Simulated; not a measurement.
**Charge transition levels of Sn started on a Ba site in cubic perovskite BaZrO3**

Supercell of 40 atoms (a = 8.362 Å, b = 8.362 Å, c = 8.362 Å, α = 90.00°, β = 90.00°, γ = 90.00°), the single k point (¼, ¼, ¼) without its symmetry partners, the program with PAW and plane waves, without spin–orbit coupling. Each charge state was relaxed with PBEsol; other functionals are single points on PBEsol atoms; where several starts ran, each row takes the lowest. The valence top and gap of the host come from its small cell on a dense mesh, with the band extrema sought between the mesh points, lined up by the mean potential. Energies hold the monopole and alignment terms (assumed dielectric constant 40) and put the Fermi level at the host's valence top.

PBEsol (host gap 3.17 eV):

| charge | energy less that of q = +2 (eV) | moment (μB) | nearest atoms to the placed atom or the middle of the vacant sites (Å) |
| --- | --- | --- | --- |
| +2 | 0.000 | 0 (no spin) | O 2.04, O 2.06, O 2.07, O 2.09, O 2.39, O 2.84 |
| +1 | 0.960 | 1.0 | O 2.15, O 2.15, O 2.16, O 2.16, O 3.25, O 3.27 |
| 0 | 1.432 | 0 (no spin) | O 2.28, O 2.30, O 2.30, O 2.93, O 2.97, O 3.00 |

Problem. Where do the PBEsol transition levels lie? A level (q/q′) is [E(q′) − E(q)]/(q − q′).

Solution. Among the charges computed, from the valence top: (+2/0) at 0.72 eV. The state +1 is never the lowest among those computed.

Problem. With a host gap of 4.74 eV, estimate where HSE06 puts the levels of the charges +2, +1, 0.

Solution. Among the charges computed, from the valence top: (+2/0) at 1.64 eV. The state +1 is never the lowest among those computed.

HSE06 (host gap 4.74 eV):

```
charge  energy less that of q = +2 (eV)  moment (μB)  nearest atoms to the placed atom or the middle of the vacant sites (Å)
    +2                            0.000  0 (no spin)                          O 2.04, O 2.06, O 2.07, O 2.09, O 2.39, O 2.84
    +1                            1.834          1.0                          O 2.15, O 2.15, O 2.16, O 2.16, O 3.25, O 3.27
     0                            3.277  0 (no spin)                          O 2.28, O 2.30, O 2.30, O 2.93, O 2.97, O 3.00
```

Problem. By HSE06 the formation energies against the elements at the valence top are 1.66 eV (q = +2), 3.49 eV (q = +1), 4.94 eV (q = 0). Which of these states is stable with the Fermi level 2.37 eV above the valence top?

Solution. E(q) + q·E_F gives 6.40 eV (q = +2), 5.86 eV (q = +1), 4.94 eV (q = 0), so q = 0 (charges beyond the list could lie lower).

Each state relaxed from few starts and may have missed a lower structure; the structure can change with the charge, also beyond the atoms listed.

The ideal cubic host may itself distort around the defect, which enters these energies.

Cost: 20 timed runs behind this took 1.1 s to 14 min of wall time each (median 24 s), on 2 to 8 threads of Arm Neoverse V2 (where recorded), plus one NVIDIA GB200 or GB300 GPU for 4 of the runs. Of these: PBEsol single point (7 runs), 1.1 to 9.9 s each on 2 to 8 threads, plus one NVIDIA GB300 GPU for one of the runs; PBEsol relaxation (2 runs, 40 atoms), 54 to 61 s each on 7 threads; HSE06 single point (10 runs), 3.9 s to 14 min each on 2 to 8 threads, plus one NVIDIA GB200 or GB300 GPU for 2 of the runs. Each time covers all that its run computed. Some machines were shared, so the times are rough. The program was a development build.
